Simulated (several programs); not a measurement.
# Many methods on one cell: ScBi (honeycomb monolayer)

ScBi (honeycomb monolayer), relaxed with r2SCAN in the unnamed code, was computed with several methods. In-plane lattice: a = 4.867 Å, b = 4.867 Å, γ = 120.0°; thickness between the outer nuclei 0.00 Å. Sc has 3 Bi at 2.81 Å; Bi has 3 Sc at 2.81 Å. The calculation is spin-unpolarised, and the structure need not be a phase that has been made.

```
CELL_PARAMETERS angstrom
4.86689 0.00000 0.00000
-2.43344 4.21485 0.00000
0.00000 0.00000 24.60000
ATOMIC_POSITIONS crystal
Sc 0.33333 0.66667 0.33333
Bi 0.66667 0.33333 0.33333
```
Two periodic directions, a and b.

Gaps and times are for a single point on this cell. Times are rough, from shared hosts (AMD EPYC 7R13 Processor; Arm Neoverse V2; NVIDIA H100 80GB HBM3), and each method has its own mesh and cell size. A dagger marks a closed or tiny gap in a crystal that DFT finds insulating: a failure of the method or a wrong SCF state. PM6 (MOPAC), PM7 (MOPAC), GFN1-xTB (tblite), GFN2-xTB (tblite) treat a cluster of cells at its zone centre, which samples few k points: where these miss a band edge, the gap comes out too large for that reason alone. Gaps from k meshes are read at a limited set of points (mesh, symmetry points, PBE's band edges), so each method's own least gap may be somewhat smaller. xTB and the PM methods were fitted mostly to molecules, and can miss a solid's gap by electronvolts. Minimal bases can be far off for gaps. Times of the plane-wave ladder aren't listed, since it ran on unlike processors and cards. GLLB-SC's gap includes the derivative discontinuity. d marks a direct gap, i an indirect one (no mark: not told apart), a dash a value that wasn't computed or didn't pass its checks.

```tsv
method	kind	gap (eV)	atoms computed	processor time
PM6 (MOPAC)	semi-empirical	5.00	cluster	–
GFN1-xTB (tblite)	tight binding	0.00†	cluster	–
PM7 (MOPAC)	semi-empirical	2.93	cluster	–
GFN2-xTB (tblite)	tight binding	0.22†	cluster	–
light PBE (260 eV and a coarse mesh)	light plane-wave	1.50 i	2	2.3 s
PBE/single zeta (GPAW)	small basis	1.54 d	2	–
LDA	semilocal	1.40 i	2	–
PBE	semilocal	1.50 i	2	–
PBE+SOC	semilocal	1.19 i	2	–
r2SCAN	semilocal	1.82 d	2	–
HSE06	hybrid	2.16 d	2	–
HSE06+SOC	hybrid	1.80 i	2	–
LC-ωPBE	hybrid	6.35 d	2	–
PBE0	hybrid	2.86 d	2	–
Hartree-Fock	exact exchange	6.64 i	2	–
GLLB-SC (GPAW)	model potential	2.81	2	–
```

Against HSE06 (2.16 eV) and with closed or daggered gaps left aside, the nearest gap at the points sampled is that of r2SCAN (-0.34 eV) and the farthest that of Hartree-Fock (+4.48 eV). HSE06 is only a yardstick of convenience, and nearness to it can be luck.

Only the rows marked +SOC include spin-orbit coupling.
